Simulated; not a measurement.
# ZnSe: the change of pressure with volume scale

All results are calculated. Periodic Kohn-Sham DFT of a crystal at fixed atoms, scaled to volume_scale times the given cell; pressure positive in compression, energy less spherical unpolarised free atoms, largest_vzz the field gradient of largest size among the nuclei.

The cell before it is scaled or strained (space group Fm-3m, No. 225):
```
CELL_PARAMETERS angstrom
0.00000 2.68360 2.68360
2.68360 0.00000 2.68360
2.68360 2.68360 0.00000
ATOMIC_POSITIONS crystal
Zn 0.00000 0.00000 0.00000
Se 0.50000 0.50000 0.50000
```

Settings of every row: method frozen-core PAW; functional PBE; relativity scalar; k mesh 13x13x13; filling fermi-dirac; smearing width 0.08 eV; wave cutoff 420 eV; paw set soft_2.

Atom start moment: 0 on all atoms.

Limits: the cell comes from a prototype or a list of computed structures and needn't be the stable phase.

| row | volume scale | V (Å³/atom) | pressure (GPa) |
| --- | --- | --- | --- |
| 1 | 0.9405 | 18.177 | 5.023 |
| 2 | 0.97 | 18.747 | ? |
| 3 | 1 | 19.327 | 0.048 |
| 4 | 1.03 | 19.906 | -1.894 |
| 5 | 1.06 | 20.486 | -3.532 |

Question: what pressure should row 2 give?

Worked fit of pressure. Take u = (V_r/V)^(2/3) − 1 with V_r = 19.617 Å³ an atom, which is twice the finite (Eulerian) strain; such expansions in the strain, on which the Birch-Murnaghan equation of state is built, carry the rest volume and the bulk modulus. The shown rows have u = 0.05214, 0.00998, -0.0097, -0.02848. Least squares give pressure = −0.967 + 98.807 × u + 308.24 × u² GPa; a straight line predicts inner rows, each left out in turn, worse (root mean square 0.31 against 0.005 GPa). The rows lie off it by 0.000, -0.002, 0.002, -0.001. The pressure vanishes at u = 0.0095, or V = 19.34 Å³ an atom, and there the bulk modulus at fixed shape and fractions is B = −V dP/dV = (2/3)(1 + u) dP/du = 70.4 GPa. The withheld row has u = 0.0307, so the fit gives −0.967 + 98.807 × (0.0307) + 308.24 × (0.0307)² = 2.357 GPa.

The calculation gave 2.347 GPa. The fit lies 0.010 GPa (0.12 % of the column's range) above it; its largest miss of a shown row is 0.002 GPa.

Cost: 5 timed runs behind this (inputs of 2 atoms) needed 5.3 to 22 s of wall time each (median 6.1 s), on one thread (processor not recorded). Launch command: `dft run input.yaml --threads 1 --pin off --max-ram 2048MiB --backend cpu --events-out ev --progress --plain --runs-dir out`. The program was a development build.
